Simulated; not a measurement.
## Ca started on a Mg site in rocksalt MgS, 64 atoms, charge 0

All numbers come from an electronic-structure code (PAW, plane waves, no spin–orbit coupling) at the single k point (¼, ¼, ¼) without its symmetry partners. The atoms were relaxed with PBEsol in a fixed cell; other functionals are single points on those atoms unless said otherwise. The valence top and gap of the host come from its small cell on a dense mesh, with the band extrema sought between the mesh points, lined up by the mean potential, PBEsol gap 2.73 eV, HSE06 (atoms relaxed with HSE06) gap 3.83 eV.

Cell: a = 10.364 Å, b = 10.364 Å, c = 10.364 Å, α = 90.00°, β = 90.00°, γ = 90.00°.

Nearest atoms after relaxation, from the placed atom (for vacancies from the middle of the vacant sites): S at 2.69 Å, S at 2.69 Å, S at 2.69 Å, S at 2.69 Å, S at 2.69 Å, S at 2.69 Å.

Chemical potentials μ are those of reference phases of the elements at zero temperature by the same functional (the usual solids, diamond for C, grey Sn, and the molecules H2, N2, O2, F2, Cl2, Br2 and S8).

| functional | E(defect) − E(host) − Σ nμ + q·E_VBM (eV) | monopole (eV) | alignment (eV) | formation energy at E_F = VBM (eV) | moment (μB) | wall time, shared host |
| --- | --- | --- | --- | --- | --- | --- |
| PBEsol | -1.16 | 0.00 | 0.00 | -1.16 | 0 (no spin) | 5.2 s on NVIDIA GB300 (relaxation) |

Estimate the formation energy and moment that HSE06 (atoms relaxed with HSE06) gives on these atoms.

-1.07 eV at E_F = VBM, moment 0 (no spin).

HSE06 (atoms relaxed with HSE06) one-electron levels near the gap (the ten most localised at most), from the host's valence top:

| level (eV) | spin | filling | atoms sharing it | element of the atom with most weight |
| --- | --- | --- | --- | --- |
| -0.06 | both | 2.00 | 40.1 | spread |
| -0.06 | both | 2.00 | 40.1 | spread |

All elements are taken at their own reference at once; growth conditions shift these energies, within the limits that competing phases set.

One k point and a cell of this size can leave errors of several tenths of an eV in such numbers.
